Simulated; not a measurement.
Computed with an electronic-structure code, DFT PBE, scalar-relativistic, plane waves, PAW. All cells share a 420 eV cutoff and Γ-centred k meshes spaced at most about 0.3 Å⁻¹ (2π included). No spin polarisation.

All energies are static (0 K, no zero-point motion).

Two relaxed structures of AlB3As4:

1.

```cif
data_structure
_symmetry_space_group_name_H-M 'Pmm2'
_symmetry_Int_Tables_number 25
_cell_length_a 3.5317
_cell_length_b 7.1705
_cell_length_c 5.0825
_cell_angle_alpha 90.000
_cell_angle_beta 90.000
_cell_angle_gamma 90.000
_cell_volume 128.71
loop_
_atom_site_label
_atom_site_type_symbol
_atom_site_symmetry_multiplicity
_atom_site_Wyckoff_symbol
_atom_site_fract_x
_atom_site_fract_y
_atom_site_fract_z
_atom_site_occupancy
Al1 Al 1 a 0.00000 0.00000 0.99910 1
B1 B 2 h 0.50000 0.26742 0.50064 1
B2 B 1 b 0.00000 0.50000 0.00703 1
As1 As 1 c 0.50000 0.00000 0.68929 1
As2 As 2 g 0.00000 0.27655 0.26770 1
As3 As 1 d 0.50000 0.50000 0.76790 1
```

2.

```cif
data_structure
_symmetry_space_group_name_H-M 'P-43m'
_symmetry_Int_Tables_number 215
_cell_length_a 5.0665
_cell_length_b 5.0665
_cell_length_c 5.0665
_cell_angle_alpha 90.000
_cell_angle_beta 90.000
_cell_angle_gamma 90.000
_cell_volume 130.05
loop_
_atom_site_label
_atom_site_type_symbol
_atom_site_symmetry_multiplicity
_atom_site_Wyckoff_symbol
_atom_site_fract_x
_atom_site_fract_y
_atom_site_fract_z
_atom_site_occupancy
Al1 Al 1 a 0.00000 0.00000 0.00000 1
B1 B 3 c 0.00000 0.50000 0.50000 1
As1 As 4 e 0.26641 0.26641 0.73359 1
```

Question: Which is lower in energy, and by how much?

Answer: Cell 1 is lower, by 58 meV/atom. Cell 1 has Al and B ordered on zinc blende sites, space group Pmm2 (No. 25), 16.1 Å³/atom and a gap of 0.49 eV on its mesh; cell 2 has Al and B ordered on zinc blende sites, space group P-43m (No. 215), 16.3 Å³/atom and a gap of 0.84 eV. Counting As atoms around Al and B (those within 1.25 times the shortest such distance or 1.15 times the sum of covalent radii), cell 1 and cell 2 both have Al 4, B 4. Both come from invented guesses. The lowest form computed isn't among them: it has Al and B ordered on zinc blende sites, space group P-4m2 (No. 115), 16.1 Å³/atom and lies 8 meV/atom below the best shown.

Kohn–Sham gaps at this level usually fall short of measured ones. Cells relaxed within their symmetry can be saddle points. Some candidate types were left out of the draw beforehand, so a known form may be missing.
